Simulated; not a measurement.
# Structures of Ta₃H: which is lowest?

Plane-wave DFT with scalar-relativistic PAW potentials, cutoff 420 eV, Γ-centred meshes chosen by cell and gap, Gaussian smearing with energies taken to zero width. Every cell was relaxed (cell and atoms) in a run of its own, within the symmetry of its start. Functional: PBE.

Relaxed structures (starts from databases or built by putting these elements on another compound's sites):
A. P6/mmm, 4 atoms in the computed cell, a = 4.610 Å, c = 3.365 Å; sites (symmetry × multiplicity) Ta -6m2 × 2 + 6/mmm × 1, H 6/mmm × 1; start: built
B. P6_3/mmc, 8 atoms in the computed cell, a = 4.837 Å, c = 6.016 Å; sites (symmetry × multiplicity) Ta -6m2 × 2 + 3m. × 4, H -6m2 × 2; start: built
C. I4/mmm, 4 atoms in the computed cell, a = 4.005 Å, c = 8.040 Å; sites (symmetry × multiplicity) Ta -4m2 × 4 + 4/mmm × 2, H 4/mmm × 2; start: built

**Question.** Rank them by energy. Could pressure change the order?

**Answer.**
| structure | group | E − E(lowest) (meV/atom) | V (Å³/atom) | gap on mesh (eV) |
| --- | --- | --- | --- | --- |
| B | P6_3/mmc | 0.0 | 15.24 | 0.00 |
| A | P6/mmm | 264 | 15.48 | 0.00 |
| C | I4/mmm | 398 | 16.12 | 0.00 |

B is lowest, 264 meV/atom under A. The lowest is also the densest of these, so pressure wouldn't bring one of the others in at first order. Other structures may lie lower than all of these, and vibrations aren't counted.

Spin-orbit coupling is left out, which matters for the bands of heavy elements.

Cost: 3 timed runs behind this (PBE cell relaxation; inputs of 4 to 8 atoms) took 65 s to 2.3 min of wall time each, on one thread of Arm Neoverse V1 or Intel Xeon 6975P-C (Granite Rapids). Launch command: `dft run input.yaml --threads 1 --pin off --max-ram 2560MiB --backend cpu --events-out ev --progress --plain --runs-dir out`. The hosts were shared, so the times are rough. The program was a development build.
